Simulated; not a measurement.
**Fe, dhcp: geometry optimisation**

All numbers below come from an electronic-structure code, DFT, r2SCAN, plane waves (500 eV) with PAW, scalar-relativistic. (PAW data from PBE, frozen cores regenerated.)

k-point mesh 14×14×4, Fermi-Dirac smearing 0.05 eV, starting moments 2.50 ×2, -2.50 ×2 μB. Cell and atoms relax.

Starting structure:

```yaml
crystal:
  lattice:
    - [2.5537576109, 0.0, 0.0]
    - [-1.2768788055, 2.2116189662, 0.0]
    - [0.0, 0.0, 8.3405723573]
  atoms:
    - { symbol: Fe, position: [0.0, 0.0, 0.0], spin: 2.5 }
    - { symbol: Fe, position: [0.0, 0.0, 0.5], spin: 2.5 }
    - { symbol: Fe, position: [0.3333333333, 0.6666666667, 0.25], spin: -2.5 }
    - { symbol: Fe, position: [0.6666666667, 0.3333333333, 0.75], spin: -2.5 }
hamiltonian:
  xc: r2scan
  pseudopotentials:
    kind: paw
    paw:
      Fe: "pseudopotentials/Fe.paw"
basis:
  ecutwfc: 500
  fft_grid_basis: typed
kpoints:
  mp_grid: { grid: [14, 14, 4], shift: [0, 0, 0] }
magnetization:
  spin_polarized: true
scf:
  occupations: { method: fermi_dirac, width: 0.05 }
relax:
  max_steps: 60
  f_tol: 0.01
  cell: {}
```

Q: What cell does the relaxation end in?

A: P6_3/mmc (spin ignored) with a = 2.508 Å, c = 8.614 Å (c/a = 3.435); 11.73 Å³ per atom against 11.78 at the start (-0.4 %).

Q: How much energy does the relaxation gain?

A: 19.0 meV per atom.

Path of the relaxation (the plane waves are chosen anew near the end, which can shift the energy a little):

| step | E − E(final) (meV/atom) | V (Å³/atom) | P (GPa) | max force (eV/Å) |
| --- | --- | --- | --- | --- |
| 0 | 18.97 | 11.777 | -1.81 | 0.000 |
| 1 | 2.83 | 11.699 | -0.36 | 0.000 |
| 2 | 0.03 | 11.684 | 0.44 | 0.000 |
| 3 | 0.01 | 11.718 | 0.11 | 0.000 |
| 4 | 0.02 | 11.730 | 0.00 | 0.000 |
| 5 | 0.00 | 11.730 | -0.01 | 0.000 |

Q: Which magnetic state does it end in?

A: ferrimagnetic, largest moment 2.78 μB in the atomic sphere; moments -2.78 ×2, 2.53 ×2 μB.

The r2SCAN relaxation behind this (4 atoms in its input) took 6.6 min on one thread of Intel Xeon Platinum 8259CL (Skylake/Cascade Lake). The command was `dft run input.yaml --threads 1 --pin off --max-ram 3584MiB --backend cpu --events-out ev --progress --plain --runs-dir out`. The host was shared, and the program was a development build.
